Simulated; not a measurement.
**CrO2: reading a single point**

```
CELL_PARAMETERS angstrom
4.52755 0.00000 0.00000
0.00000 4.52755 0.00000
0.00000 0.00000 2.97619
ATOMIC_POSITIONS crystal
Cr 0.00000 0.00000 0.00000
Cr 0.50000 0.50000 0.50000
O 0.30400 0.30400 0.00000
O 0.69600 0.69600 0.00000
O 0.80400 0.19600 0.50000
O 0.19600 0.80400 0.50000
```

Method: PBE, with U_eff = 2.17 eV on Cr d (all-electron-ortho-atomic projectors), spin-orbit coupling; PAW, plane waves to 420 eV, 4×4×6 Γ-centred mesh, fermi-dirac occupations (width 0.0212 eV), atoms fixed.

The state carries no moments; the state need not be the lowest.

Question: What does the stress say?

Answer: The pressure is -14.2 GPa (compression positive), so with the atoms held at these fractions the cell would first shrink. The principal stresses -18.8, -11.9, -11.9 GPa differ, so its shape would change too.

Question: Which atom feels the largest force, and which way?

Answer: The largest is on O3 (and as large on other atoms): 0.33 eV/Å, components (-0.24, -0.24, 0.00). It makes 0° with the line to a nearest neighbour, Cr1 at 1.95 Å, pointing towards it.

Question: Is there a gap?

Answer: It is a metal on this mesh, though the bands barely overlap, with about 2.7 states/eV a cell as the mean within 0.25 eV of the Fermi level, mostly Cr d (76 %) and O p (22 %).

Question: Which element gives electrons and which takes them?

Answer: Bader charges in e: Cr +1.97, O -0.99. In the mean Cr gives up most and O takes most.

Origin: a known structure type with other elements, at an estimated volume, so it need not be a known compound. Caveats: started without moments under time reversal, so no moment could form; the k mesh is coarse if the cell is a metal.

Timing: the run behind this (6 atoms in its input) needed 28 s of wall time on 2 threads (processor not recorded). The program was a development build.
